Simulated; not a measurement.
The elements of this relaxed trial crystal are hidden behind letters.

```
lattice vectors (Å)
  -5.5619    5.5619    5.5619
   5.5619   -5.5619    5.5619
   5.5619    5.5619   -5.5619
fractional positions
X 0.7500 0.2500 0.5000
X 0.2500 0.7500 0.5000
X 0.5000 0.2500 0.7500
X 0.7500 0.5000 0.2500
X 0.5000 0.7500 0.2500
X 0.2500 0.5000 0.7500
Z 0.6593 0.3186 0.6593
Z 0.6814 0.3407 0.3407
Z 0.6593 0.0000 0.3407
Z 0.0000 0.3407 0.6593
Z 0.3407 0.0000 0.6593
Z 0.0000 0.6593 0.3407
Z 0.3407 0.6814 0.3407
Z 0.3186 0.6593 0.6593
Z 0.6593 0.3407 0.0000
Z 0.3407 0.3407 0.6814
Z 0.6593 0.6593 0.3186
Z 0.3407 0.6593 0.0000
```

Method: DFT PBE, scalar-relativistic, plane waves, PAW. Settings of the last relaxation (18-atom cell): 420 eV, 4×4×4 k points, Gaussian smearing of 0.02 eV, no spin polarisation.

```
Space group                               : Im-3m (No. 229)
Conventional cell                         : a = 11.124 Å
Volume per atom                           : 38.23 Å³
Density                                   : 1.16 g/cm³
Energy over the elements                  : −1.312 eV/atom
Gap on the 4×4×4 mesh of the 18-atom cell : 5.67 eV
```

Energies are uncorrected and count from the elements' standard states at the same level.

Q: X is an s-block element of period 2 and Z is a p-block element of period 3. Which elements are they?

A: X = Be, Z = Cl, so the formula is BeCl2. Density times volume gives a mean mass of 1.16 × 38.23/1.6605 = 26.7 u per atom, and this set has 26.6 u. Among the elements that the hints allow, noble gases aside, only these give it. Around Be lie 4 Cl at 2.04 Å; around Cl lie 2 Be at 2.04 Å.

Kohn–Sham gaps at this level usually fall short of measured ones. Symmetry constrained the relaxation, so the result can be a saddle point.

Wall-clock times with 18 atoms in the input, where recorded: PBE single point, 18 s; PBE cell relaxation (2 runs), 2 to 2.8 min each. They ran on one thread of Arm Neoverse V1. Launch command: `dft run input.yaml --threads 1 --pin off --max-ram 2560MiB --backend cpu --events-out ev --progress --plain --runs-dir out`. The times give a sense of scale, and aren't a controlled comparison. The hosts were shared, and the program was a development build.
